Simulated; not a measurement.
MgBr2 (2H-MoS2 type), relaxed with r2SCAN+rVV10, was run under altered settings. All numbers are computed, without spin polarisation but where a row says otherwise.

```xyz
6
Lattice="3.7231 0.0000 0.0000 -1.8616 3.2243 0.0000 0.0000 0.0000 13.2733" Properties=species:S:1:pos:R:3 pbc="T T T"
Mg    0.0000    2.1496    3.3183
Mg    1.8616    1.0748    9.9550
Br    1.8616    1.0748    4.9808
Br    1.8616    1.0748    1.6559
Br    0.0000    2.1496   11.6174
Br    0.0000    2.1496    8.2925
```

The base run's other keys:
```yaml
kpoints:
  mp_grid: { grid: [6, 6, 2] }
hamiltonian:
  xc: pbe
scf:
  occupations: { method: fixed }
  n_extra_bands: 5
```

It takes 6 iterations with 3141 plane waves at 420 eV and 14 k points, and leaves a mean stress of +1.66 GPa. The gap over this mesh is 3.499 eV. It ran on 4 threads of Arm Neoverse N1, with other jobs on the host.

Outcomes, with energy and stress as changes against the base:
```csv
setting,outcome,ΔF (meV/atom),Δ mean stress (GPa),gap on the mesh (eV),iterations,wall time
scf.occupations: gaussian 0.05,converged,0.0,0.00,3.499,6,1.8 s
basis.ecutrho_ratio: 12,converged,0.0,0.00,3.499,6,2.3 s
basis.ecutwfc: 250,"converged, warned",+185,-0.01,3.541,6,0.95 s
scf.mixing.ndim: 2,converged,0.0,0.00,3.499,6,1.8 s
scf.eigensolver.kind: dense,refused,–,–,–,–,0.15 s
"kpoints.mp_grid.shift: [0, 0, 0.5]",converged,0.0,0.00,3.656,6,1.1 s
scf.occupations: gaussian 0.001,converged,0.0,0.00,3.499,6,1.8 s
accuracy: high,converged,0.0,0.00,3.499,9,2.3 s
scf.occupations: cold 0.2,converged,0.0,0.00,3.499,6,1.8 s
scf.mixing.beta: 0.05,converged,0.0,0.00,3.499,10,2.1 s
hamiltonian.pseudopotentials: nc (cutoff then 1143 eV),converged,–,0.00,3.494,8,6.6 s
hamiltonian.pseudopotentials: ultrasoft,refused,–,–,–,–,0.03 s
```
A dash marks a value that wasn't obtained or can't be compared. Stress is positive in compression. The base took 2.4 s.

- basis.ecutwfc: 250. 1439 plane waves in place of 3141. The free energy moves by +185 meV an atom, the mean stress by -0.01 GPa and the gap on the mesh by +0.042 eV (to 3.541). The basis is too small: these are errors of the cutoff. Warned: cutoff below recommended.
- scf.eigensolver.kind: dense. It is rejected at once. Error: memory limit exceeded: the `scf loop` phase needs 5.55 GiB against the run's memory maximum of 4.50 GiB; largest carriers: dense eigenproblem work in flight 2.99 GiB, dense eigenproblem matrices 2.03 GiB, unmodelled-tail allowance 0.36 GiB, projector tables 0.07 GiB, ion tables 0.03 GiB […]
- kpoints.mp_grid.shift: [0, 0, 0.5]. The free energy moves by 0.0 meV an atom, the mean stress by 0.00 GPa and the gap on the mesh by +0.157 eV (to 3.656). The gap changes mostly because other points are sampled; a mesh that misses a band edge overestimates it.
- hamiltonian.pseudopotentials: nc. Another set of potentials replaces the default one; the cutoff becomes 1143 eV and the cell holds 48 electrons (base 48). The mean stress moves by 0.00 GPa and the gap on the mesh by -0.005 eV (to 3.494). Totals and absolute levels hang on the potentials; gap and stress can be compared.
- hamiltonian.pseudopotentials: ultrasoft. It is rejected at once. Error: YAML parse error: line 17 column 29: unknown variant `uspp`, expected one of nc, nc_fr, paw, paw_fr, all_electron

Within 1 meV an atom, 0.1 GPa and 0.005 eV of the base stay: scf.occupations: gaussian 0.05; basis.ecutrho_ratio: 12; scf.mixing.ndim: 2; scf.occupations: gaussian 0.001; accuracy: high; scf.occupations: cold 0.2; scf.mixing.beta: 0.05.

The runs are scalar-relativistic, without spin-orbit coupling.
